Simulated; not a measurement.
A trial structure of Ta2Be was built thus: TbSi2 type (P6/mmm) distorted into a subgroup (P-3m1, No. 164) (largest shift (Å) 0.43). Its size is a rough estimate.

```cif
data_structure
_symmetry_space_group_name_H-M 'P-3m1'
_symmetry_Int_Tables_number 164
_cell_length_a 3.4157
_cell_length_b 3.4157
_cell_length_c 3.7926
_cell_angle_alpha 90.000
_cell_angle_beta 90.000
_cell_angle_gamma 120.000
_cell_volume 38.32
loop_
_atom_site_label
_atom_site_type_symbol
_atom_site_symmetry_multiplicity
_atom_site_Wyckoff_symbol
_atom_site_fract_x
_atom_site_fract_y
_atom_site_fract_z
_atom_site_occupancy
Ta1 Ta 2 d 0.33333 0.66667 0.61564 1
Be1 Be 1 a 0.00000 0.00000 0.00000 1
```

Method: DFT PBE, scalar-relativistic, plane waves, PAW. Cutoff 420 eV, Gaussian smearing, Γ-centred meshes. Cell and atoms relax first on a coarse mesh and then on a finer one. In between, the cell is made exact in the group found at 0.06 Å. In metals the finer mesh still leaves noise of several meV/atom or more. The steps can't lower the symmetry of their start. No spin polarisation.

A guess keeps its type if space group and coordination stay and the shape of the cell changes little (axis ratios within about 15 %, angles within 6°); the volume may change.

Problem. Will the relaxed cell still be of the starting type?

Solution. It doesn't keep its type. The symmetry stays P-3m1 (No. 164). The volume per atom grows by 24.6 %, from 12.8 to 15.9 Å³. The shortest distance goes from 2.16 Å (Ta–Ta) to 2.70 Å (Be–Be and Ta–Ta). The ratio c/a of the conventional cell changes by a factor of 0.54. Counting neighbours within 15 % of an atom's shortest distance, the start has Be 6, Ta 6 and the end Be 8, Ta 11. In detail, at the end around Ta lie 5 Ta at 2.70–2.83 Å, 3 Be at 2.73 Å, 3 Ta at 3.05 Å and 3 Be at 3.23 Å; Be is surrounded by 2 Be at 2.70 Å, 6 Ta at 2.73 Å and 6 Ta at 3.23 Å.

```
CELL_PARAMETERS angstrom
4.51545 0.00000 0.00000
-2.25773 3.91050 0.00000
0.00000 0.00000 2.70316
ATOMIC_POSITIONS crystal
Ta 0.33333 0.66667 0.70593
Ta 0.66667 0.33333 0.29407
Be 0.00000 0.00000 0.00000
```

The last run used a 12×12×18 mesh (in the run's order of axes) for its 3-atom cell and Gaussian smearing of 0.10 eV. These runs have no spin–orbit coupling, which can matter for Ta. A later test with randomly moved atoms came back to the same energy, though modes that don't fit the test's cell weren't probed.

Wall times with 3 atoms in the input, where recorded: PBE single point, 2.1 s; PBE cell relaxation (3 runs), 20 s to 6.9 min each. They ran on one thread of Arm Neoverse N1. Launch command: `dft run input.yaml --threads 1 --pin off --max-ram 2560MiB --backend cpu --events-out ev --progress --plain --runs-dir out`. The times give a sense of scale, and aren't a controlled comparison. The hosts were shared with other jobs. The program was a development build.
